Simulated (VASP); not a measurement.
# Au (an interface model) in VASP: single point with PBE

Aim: the single point of Au (an interface model) with PBE.

All numbers are computed with VASP 6.6.1; they aren't measurements. Logs are shortened: lines on timing, memory, paths and dates and some standing lists are left out, and cuts for length are marked.

## 1. The structure

The cell holds a interface, 12 atoms: a = 2.940 Å, b = 2.940 Å, c = 28.808 Å, α = 90.00°, β = 90.00°, γ = 120.00°.

The cell was built by a generator and needn't be a form met in nature.

## 2. Single point, PBE

Input file INCAR:

```
SYSTEM = Au
ALGO     = Fast           ! electronic algorithm
EDIFF    = 1E-7           ! SCF threshold, eV
ENCUT    = 520            ! plane-wave cutoff, eV
GGA      = PE             ! functional
ISIF     = 2              ! what is computed and relaxed
ISMEAR   = 1              ! smearing method
LASPH    = .TRUE.         ! aspherical terms in the spheres
LCHARG   = .FALSE.        ! write CHGCAR
LREAL    = .FALSE.        ! projectors in reciprocal space
LWAVE    = .FALSE.        ! write WAVECAR
NBANDS   = 78             ! bands
NELM     = 100            ! most SCF steps
PREC     = Accurate       ! precision mode
SIGMA    = 0.1            ! smearing width, eV
```

Input file KPOINTS:

```
k-points
0
G
  18 18 3
  0 0 0
```

Input file POSCAR:

```
Au
1.0
    2.9402455749     -0.0000000294      0.0000000000
   -1.4701227620      2.5463273760      0.0000000000
    0.0000000000      0.0000000000     28.8084063980
Au
12
Direct
    0.0000000000      0.0000000000      0.0000000000
    0.3333333333      0.6666666667      0.0836309406
    0.6666666667      0.3333333333      0.1668255699
    0.0000000000      0.0000000000      0.2500000000
    0.3333333333      0.6666666667      0.3331744301
    0.6666666667      0.3333333333      0.4163690594
    0.0000000000      0.0000000000      0.5000000000
    0.6666666667      0.3333333333      0.5836309406
    0.3333333333      0.6666666667      0.6668255699
    0.0000000000      0.0000000000      0.7500000000
    0.6666666667      0.3333333333      0.8331744301
    0.3333333333      0.6666666667      0.9163690594
```

Potentials or basis: VASP PAW PBE potentials, release 64 (Au).

Started as:

```sh
cat potpaw_PBE.64/Au/POTCAR > POTCAR
mpirun -np 1 vasp_std > vasp.out
```

OUTCAR:

```text
SYSTEM = Au
   EDIFF = 1E-7
   ENCUT = 520
   GGA = PE
   ISIF = 2
   ISMEAR = 1
   LASPH = .TRUE.
   LREAL = .FALSE.
   NELM = 100
   PREC = Accurate

 ion  position               nearest neighbor table
   1  0.000  0.000  0.000-   2 2.95  12 2.95   2 2.95  12 2.95   2 2.95  12 2.95
   2  0.333  0.667  0.084-   3 2.94   3 2.94   3 2.94   1 2.95   1 2.95   1 2.95
   3  0.667  0.333  0.167-   4 2.94   4 2.94   4 2.94   2 2.94   2 2.94   2 2.94
   4  0.000  0.000  0.250-   3 2.94   5 2.94   3 2.94   5 2.94   3 2.94   5 2.94
   5  0.333  0.667  0.333-   4 2.94   4 2.94   4 2.94   6 2.94   6 2.94   6 2.94
   6  0.667  0.333  0.416-   5 2.94   5 2.94   5 2.94   7 2.95   7 2.95   7 2.95
   7  0.000  0.000  0.500-   6 2.95   8 2.95   6 2.95   8 2.95   6 2.95   8 2.95
   8  0.667  0.333  0.584-   9 2.94   9 2.94   9 2.94   7 2.95   7 2.95   7 2.95
   9  0.333  0.667  0.667-  10 2.94  10 2.94  10 2.94   8 2.94   8 2.94   8 2.94
  10  0.000  0.000  0.750-   9 2.94  11 2.94  11 2.94   9 2.94  11 2.94   9 2.94
  11  0.667  0.333  0.833-  10 2.94  10 2.94  10 2.94  12 2.94  12 2.94  12 2.94
  12  0.333  0.667  0.916-  11 2.94  11 2.94  11 2.94   1 2.95   1 2.95   1 2.95

  LATTYP: Found a hexagonal cell.
 ALAT       =     2.9402455749
 C/A-ratio  =     9.7979592739

  Lattice vectors:

 A1 = (   2.9402455749,  -0.0000000294,   0.0000000000)
 A2 = (  -1.4701227620,   2.5463273760,   0.0000000000)
 A3 = (   0.0000000000,   0.0000000000,  28.8084063980)

Analysis of symmetry for initial positions (statically):
=====================================================================
 Subroutine PRICEL returns:
 Original cell was already a primitive cell.

 Routine SETGRP: Setting up the symmetry group for a
 hexagonal supercell.

 Subroutine GETGRP returns: Found 24 space group operations
 (whereof 12 operations were pure point group operations)
 out of a pool of 24 trial point group operations.

The static configuration has the point symmetry D_3h.
 The point group associated with its full space group is D_6h.

Analysis of symmetry for dynamics (positions and initial velocities):
=====================================================================
 Subroutine PRICEL returns:
 Original cell was already a primitive cell.

 Routine SETGRP: Setting up the symmetry group for a
 hexagonal supercell.

 Subroutine GETGRP returns: Found 24 space group operations
 (whereof 12 operations were pure point group operations)
 out of a pool of 24 trial point group operations.

The dynamic configuration has the point symmetry D_3h.
 The point group associated with its full space group is D_6h.

 Subroutine INISYM returns: Found 24 space group operations
 (whereof 12 operations are pure point group operations),
 and found     1 'primitive' translations

----------------------------------------------------------------------------------------

                                     Primitive cell

  volume of cell :     215.6836

  direct lattice vectors                    reciprocal lattice vectors
     2.940245575 -0.000000029  0.000000000     0.340107648  0.196361237  0.000000000
    -1.470122762  2.546327376  0.000000000     0.000000004  0.392722481  0.000000000
     0.000000000  0.000000000 28.808406398     0.000000000  0.000000000  0.034712090

  length of vectors
     2.940245575  2.940245575 28.808406398     0.392722481  0.392722481  0.034712090

  position of ions in fractional coordinates (direct lattice)
     0.000000000  0.000000000  0.000000000
     0.333333333  0.666666667  0.083630941
     0.666666667  0.333333333  0.166825570
     0.000000000  0.000000000  0.250000000
     0.333333333  0.666666667  0.333174430
     0.666666667  0.333333333  0.416369059
     0.000000000  0.000000000  0.500000000
     0.666666667  0.333333333  0.583630941
     0.333333333  0.666666667  0.666825570
     0.000000000  0.000000000  0.750000000
     0.666666667  0.333333333  0.833174430
     0.333333333  0.666666667  0.916369059

  ion indices of the primitive-cell ions
   primitive index   ion index
                 1           1
                 2           2
                 3           3
                 4           4
                 5           5
                 6           6
                 7           7
                 8           8
                 9           9
                10          10
                11          11
                12          12

----------------------------------------------------------------------------------------

 KPOINTS: k-points

Automatic generation of k-mesh.
 Grid dimensions read from file:
 generate k-points for:   18   18    3

 Generating k-lattice:

  Cartesian coordinates                     Fractional coordinates (reciprocal lattice)
     0.018894869  0.010908958  0.000000000     0.055555556  0.000000000  0.000000000
     0.000000000  0.021817916  0.000000000    -0.000000000  0.055555556  0.000000000
     0.000000000  0.000000000  0.011570697     0.000000000  0.000000000  0.333333333

  Length of vectors
     0.021817916  0.021817916  0.011570697

  Shift w.r.t. Gamma in fractional coordinates (k-lattice)
     0.000000000  0.000000000  0.000000000

 Subroutine IBZKPT returns following result:
 ===========================================

 Found     74 irreducible k-points:

 Following reciprocal coordinates:
            Coordinates               Weight
  0.000000  0.000000  0.000000      1.000000
  0.055556 -0.000000  0.000000      6.000000
  0.111111 -0.000000  0.000000      6.000000
  0.166667  0.000000  0.000000      6.000000
  0.222222 -0.000000  0.000000      6.000000
  0.277778 -0.000000  0.000000      6.000000
[... 16 lines left out ...]
  0.333333  0.111111  0.000000     12.000000
  0.388889  0.111111  0.000000     12.000000
 [... further k-points ...]
   k-points           NKPTS =     74   k-points in BZ     NKDIM =     74   number of bands    NBANDS=     78
   number of dos      NEDOS =    301   number of ions     NIONS =     12
   total plane-waves  NPLWV = 124416
   dimension x,y,z NGX =    24 NGY =   24 NGZ =  216
   dimension x,y,z NGXF=    48 NGYF=   48 NGZF=  432
   ions per type =              12
   NGX,Y,Z   is equivalent  to a cutoff of  13.57, 13.57, 12.46 a.u.
   NGXF,Y,Z  is equivalent  to a cutoff of  27.14, 27.14, 24.93 a.u.
 SYSTEM =  Au
   PREC   = accura    normal or accurate (medium, high low for compatibility)
   ISTART =      0    job   : 0-new  1-cont  2-samecut
   ICHARG =      2    charge: 1-file 2-atom 10-const
   ISPIN  =      1    spin polarized calculation?
   LNONCOLLINEAR =      F non collinear calculations
   LSORBIT =      F    spin-orbit coupling
   LASPH  =      T    aspherical Exc in radial PAW
   ENCUT  =  520.0 eV  38.22 Ry    6.18 a.u.   5.47  5.47 53.56*2*pi/ulx,y,z
   NELM   =    100;   NELMIN=  2; NELMDL= -5     # of ELM steps
   EDIFF  = 0.1E-06   stopping-criterion for ELM
   LREAL  =      F    real-space projection
   EDIFFG = 0.1E-05   stopping-criterion for IOM
   NSW    =      0    number of steps for IOM
   IBRION =     -1    ionic relax: 0-MD 1-quasi-New 2-CG
   NFREE  =      0    steps in history (QN), initial steepest desc. (CG)
   ISIF   =      2    stress and relaxation
   ISYM   =      2    0-nonsym 1-usesym 2-fastsym
   POTIM  = 0.5000    time-step for ionic-motion
   TEBEG  =    0.0;   TEEND  =   0.0 temperature during run
   PSTRESS=    0.0 pullay stress
   NELECT =     132.0000    total number of electrons
   NUPDOWN=      -1.0000    fix difference up-down
   EMIN   =  10.00;   EMAX   =-10.00  energy-range for DOS
   EFERMI =   0.00;   METHOD = LEGACY
   ISMEAR =     1;   SIGMA  =   0.10  broadening in eV -4-tet -1-fermi 0-gaus
   EFERMI_NEDOS =   21; number of points for ismear=-14 and -15
   IALGO  =     68    algorithm
   IMIX   =      4    mixing-type and parameters
     AMIX     =   0.40;   BMIX     =  1.00
     AMIX_MAG =   1.60;   BMIX_MAG =  1.00
  volume/ion in A,a.u.               =      17.97       121.29
  Fermi-wavevector in a.u.,A,eV,Ry     =   1.389933  2.626592 26.285272  1.931913
  Thomas-Fermi vector in A             =   2.513916
   LORBIT       =      0    0 simple, 1 ext, 2 COOP (PROOUT), +10 PAW based schemes
   GGA     = PE    functional components
   LHFCALC =     F    Hartree Fock is set to
   AEXX    =    0.0000 exact exchange contribution
   IVDW    =     0    specifies the selected vdW correction
   LEPSILON=     F    determine dielectric tensor
   LRPA    =     F    only Hartree local field effects (RPA)
 non-spin polarized calculation
 RMM-DIIS sequential band-by-band and
 Methfessel and Paxton  Order N= 1 SIGMA  =   0.10
  energy-cutoff  :      520.00
  volume of cell :      215.68
 maximum number of plane-waves:      5933
 NGX is ok and might be reduce to    24
   NGX = 11   NGY = 11   NGZ =107

 number of electron     132.0000006 magnetization

 Free energy of the ion-electron system (eV)
  ---------------------------------------------------
  ext. energy  EPLUGINS =         0.00000000
  ---------------------------------------------------
  free energy    TOTEN  =       -38.63500534 eV

  energy without entropy =      -38.63466498  energy(sigma->0) =      -38.63489189

 E-fermi :   8.5658     XC(G=0): -12.3995

 val. band max:        8.5506151868   @ k =   0.2778   0.0556   0.0000
 cond. band min:       8.5700218883   @ k =   0.2222   0.1667   0.3333
 fundamental gap:      0.0194067015
 Fermi energy:         8.5658125400

 k-point     1 :       0.0000    0.0000    0.0000
  band No.  band energies     occupation
      1      -0.6946      2.00000
      2      -0.4809      2.00000
      3      -0.4481      2.00000
      4       0.1720      2.00000
      5       0.1875      2.00000
      6       1.0322      2.00000
[... 70 lines left out ...]
     77      16.1950      0.00000
     78      19.4316      0.00000

 k-point     2 :       0.0556   -0.0000    0.0000
  band No.  band energies     occupation
      1      -0.6031      2.00000
      2      -0.3908      2.00000
      3      -0.3581      2.00000
      4       0.2590      2.00000
      5       0.2745      2.00000
      6       1.1184      2.00000
[... 70 lines left out ...]
     77      16.2421      0.00000
     78      19.5010      0.00000
[... 1699 lines left out ...]
     77      13.7026      0.00000
     78      14.3778      0.00000

 k-point    24 :       0.3889    0.1111    0.0000
  band No.  band energies     occupation
      1       2.0143      2.00000
      2       2.0898      2.00000
      3       2.1907      2.00000
      4       2.2364      2.00000
      5       2.3282      2.00000
      6       2.3377      2.00000
[... 70 lines left out ...]
     77      13.2660      0.00000
     78      13.3351      0.00000

 [... further k-points ...]

------------------------ aborting loop because EDIFF is reached ----------------------------------------

  FORCE on cell =-STRESS in cart. coord.  units (eV):
  Direction    XX          YY          ZZ          XY          YZ          ZX
  --------------------------------------------------------------------------------------
  -------------------------------------------------------------------------------------
  Total       -0.2892998     -0.2892998     -0.2931470      0.0000000      0.0000000     -0.0000000
  in kB       -2.1490257     -2.1490257     -2.1776041      0.0000000      0.0000000     -0.0000000
  external PRESSURE =      -2.1585519 kB  Pullay stress =       0.0000000 kB

 VOLUME and BASIS-vectors are now :
 -----------------------------------------------------------------------------
  energy-cutoff  :      520.00
  volume of cell :      215.68
      direct lattice vectors                 reciprocal lattice vectors
     2.940245575 -0.000000029  0.000000000     0.340107648  0.196361237  0.000000000
    -1.470122762  2.546327376  0.000000000     0.000000004  0.392722481  0.000000000
     0.000000000  0.000000000 28.808406398     0.000000000  0.000000000  0.034712090

 POSITION                                       TOTAL-FORCE (eV/Angst)
 -----------------------------------------------------------------------------------
      0.00000      0.00000      0.00000         0.000000     -0.000000     -0.000000
      0.00000      1.69755      2.40927        -0.000000      0.000000     -0.000648
      1.47012      0.84878      4.80598        -0.000000      0.000000      0.000751
      0.00000      0.00000      7.20210         0.000000     -0.000000     -0.000000
      0.00000      1.69755      9.59822         0.000000     -0.000000     -0.000751
      1.47012      0.84878     11.99493         0.000000     -0.000000      0.000648
      0.00000      0.00000     14.40420         0.000000     -0.000000     -0.000000
      1.47012      0.84878     16.81348        -0.000000     -0.000000     -0.000648
      0.00000      1.69755     19.21018        -0.000000     -0.000000      0.000751
      0.00000      0.00000     21.60630         0.000000     -0.000000     -0.000000
      1.47012      0.84878     24.00243        -0.000000      0.000000     -0.000751
      0.00000      1.69755     26.39913         0.000000      0.000000      0.000648
 -----------------------------------------------------------------------------------
    total drift:                                0.000000      0.000000      0.000000

  FREE ENERGIE OF THE ION-ELECTRON SYSTEM (eV)
  ---------------------------------------------------
  free  energy   TOTEN  =       -38.6350053430 eV

  energy  without entropy=      -38.6346649837  energy(sigma->0) =      -38.63489189
```

Run time: 16 min. Hardware: 1 thread of Intel Xeon 6975P-C (Granite Rapids), shared host; peak memory 0.9 GiB.

What came out:

```yaml
Free_energy: -38.6350 eV
Pressure: -0.2 GPa
Band_gap_on_the_k_mesh: none (metal or under the smearing width)
```

The run has no spin-orbit coupling, so splittings on Au are missing.
